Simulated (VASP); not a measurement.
Runs of VASP 6.6.1 on Be. Symmetry: Pm-3m, No. 221, cubic system. The conventional cell has a = 2.174 Å, b = 2.174 Å, c = 2.174 Å, α = 90.00°, β = 90.00°, γ = 90.00°. Be (site symmetry m-3m) has 6 Be at 2.17 Å as nearest neighbours. The cell was built by a generator and needn't be a form met in nature.

| task | level | potentials or basis | spin | fixed moment (μB) | cell | cutoff (eV) | smearing | monkhorst-Pack mesh | other keys | gap on the mesh (eV) | pressure (GPa) |
| --- | --- | --- | --- | --- | --- | --- | --- | --- | --- | --- | --- |
| relaxation of cell and atoms | PBE | VASP PAW PBE potentials, release 64 (Be) | off | - | relaxed | 600 | methfessel-paxton 0.1 eV | - | - | none | 0.0 |
| relaxation of cell and atoms | PBEsol | VASP PAW PBE potentials, release 64 (Be) | off | - | relaxed | 600 | methfessel-paxton 0.1 eV | - | - | none | 0.0 |
| atomic charges | revPBE+D4 | VASP PAW PBE potentials, release 64 (Be_sv) | collinear, ferromagnetic start | 4 | as given | 520 | tetrahedron | - | - | - | 93.8 |
| density of states | vdW-DF2 | VASP PAW PBE potentials, release 64 (Be) | off | - | as given | 520 | fermi-dirac 0.1 eV | yes | shifted = yes; IMIX = 1; AMIX = 0.4; NBANDS = 2 | - | (a) |
| single point | PBE | VASP PAW PBE potentials, release 64 (Be) | off | - | as given | 520 | fermi-dirac 0.05 eV | - | - | none | 0.5 |

Alike in all rows: k mesh 12 × 12 × 12.

**Question.** Estimate the missing entries.

**Answer.** (a) 0.1.

Caveats: the PAW data sets were made with another functional, which shifts forces and pressure a little (some runs); the relaxation stopped at its first step, so nothing moved (some runs); the moment is held away from its start (some runs); the pressure on the cell as given is tens of GPa (some runs); the total moment is fixed, so each spin has its own Fermi level (some runs); the bands computed are all filled at some k points, so no gap is given (some runs).

A gap of «none» marks a metal or a gap under the smearing width.

The runs don't all hold the same shells in valence.

Time and hardware: 5 timed runs behind this took 3.4 to 13 s of wall time each (median 6.6 s), on one MPI rank of Intel Xeon Platinum 8259CL (Skylake/Cascade Lake). Of these: PBE single point, 3.4 s; PBEsol cell relaxation, 4.1 s; PBE cell relaxation, 6.6 s. Each time covers all that its run computed. The hosts were shared with other jobs, which can slow a run.
